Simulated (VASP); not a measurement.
# Cu: stacking-fault energies

Cu, Fm-3m (no. 225), 6 atoms in the cell. PBE, tilted supercell; PAW potentials Cu (PBE set).

Layers: 6; Slip plane: (111); Slip vector: 1/6<112>.

## Input

INCAR.step1:
```
PREC = Accurate
ENCUT = 450
EDIFF = 1E-7
ISMEAR = 1
SIGMA = 0.15
ALGO = Normal
LREAL = F
LASPH = T
NELM = 100
LWAVE = F
LCHARG = F
IBRION = 2
NSW = 30
ISIF = 3
EDIFFG = -0.005
KPAR = 4
```

INCAR.step2:
```
PREC = Accurate
ENCUT = 480
EDIFF = 1E-6
ISMEAR = 1
SIGMA = 0.15
ALGO = Normal
LREAL = F
LASPH = T
NELM = 100
LWAVE = F
LCHARG = F
KPAR = 4
NCORE = 1
```

INCAR.step3, as INCAR.step2 but for:
```
+ IBRION = 2
+ NSW = 20
+ EDIFFG = -0.02
```

KPOINTS.step1:
```
k-points
0
Gamma
  16 16 16
```

KPOINTS.step2:
```
Automatic mesh
0
Gamma
  18 18 4
  0 0 0
```

POSCAR.step1:
```
Cu
1.0
    0.0000000000      1.8075000000      1.8075000000
    1.8075000000      0.0000000000      1.8075000000
    1.8075000000      1.8075000000      0.0000000000
Cu
1
Direct
    0.0000000000      0.0000000000      0.0000000000
```

POSCAR.step2:
```
Cu
1.0
    1.8146250340     -1.8146250340      0.0000000000
    0.0000000000      1.8146250340     -1.8146250340
    7.2585001360      7.2585001360      7.2585001360
Cu
6
Direct
    0.3333333330      0.6666666670      0.0833316670
    0.6666666670      0.3333333330      0.2499983330
    0.0000000000      0.0000000000      0.4166650000
    0.3333333330      0.6666666670      0.5833316670
    0.6666666670      0.3333333330      0.7499983330
    0.0000000000      0.0000000000      0.9166650000
```

POSCAR.step3:
```
Cu
1.0
    1.8146250340     -1.8146250340      0.0000000000
    0.0000000000      1.8146250340     -1.8146250340
    6.9560626303      7.4097188888      7.4097188888
Cu
6
Selective dynamics
Direct
    0.3472219440      0.6736109720      0.0833316670  F F T
    0.7083330560      0.3541665280      0.2499983330  F F T
    0.0694441670      0.0347220830      0.4166650000  F F T
    0.4305552780      0.7152776390      0.5833316670  F F T
    0.7916663890      0.3958331940      0.7499983330  F F T
    0.1527775000      0.0763887500      0.9166650000  F F T
```

POSCAR.step4:
```
Cu
1.0
    1.8146250340     -1.8146250340      0.0000000000
    0.0000000000      1.8146250340     -1.8146250340
    6.6536251246      7.5609376416      7.5609376416
Cu
6
Selective dynamics
Direct
    0.3611105560      0.6805552780      0.0833316670  F F T
    0.7499994440      0.3749997220      0.2499983330  F F T
    0.1388883330      0.0694441670      0.4166650000  F F T
    0.5277772220      0.7638886110      0.5833316670  F F T
    0.9166661110      0.4583330560      0.7499983330  F F T
    0.3055550000      0.1527775000      0.9166650000  F F T
```

POSCAR.step5:
```
Cu
1.0
    1.8146250340     -1.8146250340      0.0000000000
    0.0000000000      1.8146250340     -1.8146250340
    6.3511876190      7.7121563945      7.7121563945
Cu
6
Selective dynamics
Direct
    0.3749991670      0.6874995830      0.0833316670  F F T
    0.7916658330      0.3958329170      0.2499983330  F F T
    0.2083325000      0.1041662500      0.4166650000  F F T
    0.6249991670      0.8124995830      0.5833316670  F F T
    0.0416658330      0.5208329170      0.7499983330  F F T
    0.4583325000      0.2291662500      0.9166650000  F F T
```

POSCAR.step6:
```
Cu
1.0
    1.8146250340     -1.8146250340      0.0000000000
    0.0000000000      1.8146250340     -1.8146250340
    6.0487501133      7.8633751473      7.8633751473
Cu
6
Selective dynamics
Direct
    0.3888877780      0.6944438890      0.0833316670  F F T
    0.8333322220      0.4166661110      0.2499983330  F F T
    0.2777766670      0.1388883330      0.4166650000  F F T
    0.7222211110      0.8611105560      0.5833316670  F F T
    0.1666655560      0.5833327780      0.7499983330  F F T
    0.6111100000      0.3055550000      0.9166650000  F F T
```

Commands (each step's output is kept before the next begins):
```
cat potpaw_PBE.64/Cu/POTCAR > POTCAR
cp INCAR.step1 INCAR
cp KPOINTS.step1 KPOINTS
cp POSCAR.step1 POSCAR
mpirun -np 4 vasp_std > vasp.out
rm WAVECAR CHG
cp INCAR.step2 INCAR
cp KPOINTS.step2 KPOINTS
cp POSCAR.step2 POSCAR
mpirun -np 4 vasp_std > vasp.out
rm WAVECAR CHG
cp INCAR.step3 INCAR
cp POSCAR.step3 POSCAR
mpirun -np 4 vasp_std > vasp.out
rm WAVECAR CHG
cp POSCAR.step4 POSCAR
mpirun -np 4 vasp_std > vasp.out
rm WAVECAR CHG
cp POSCAR.step5 POSCAR
mpirun -np 4 vasp_std > vasp.out
rm WAVECAR CHG
cp POSCAR.step6 POSCAR
mpirun -np 4 vasp_std > vasp.out
```

## Result

- Stable fault (mJ/m²): 49
- Highest of the places run (mJ/m²): 164
- Fault area a cell (Å²): 5.703

Energy along the slip:

| Share of the slip vector | mJ/m² |
|---|---|
| 0.00 | 0 |
| 0.25 | 89 |
| 0.50 | 164 |
| 0.75 | 114 |
| 1.00 | 49 |

Limits: the atoms relax along the third lattice vector alone, which leans a little with the slip; the slip tilts the cell and so moves its k mesh: in metals the stable fault's energy is sure to about 30 mJ/m² alone, so a small one isn't resolved.

VASP 6.6.1 took 3216 s on 4 cores (Intel Xeon Platinum 8488C (Sapphire Rapids)), a shared host.
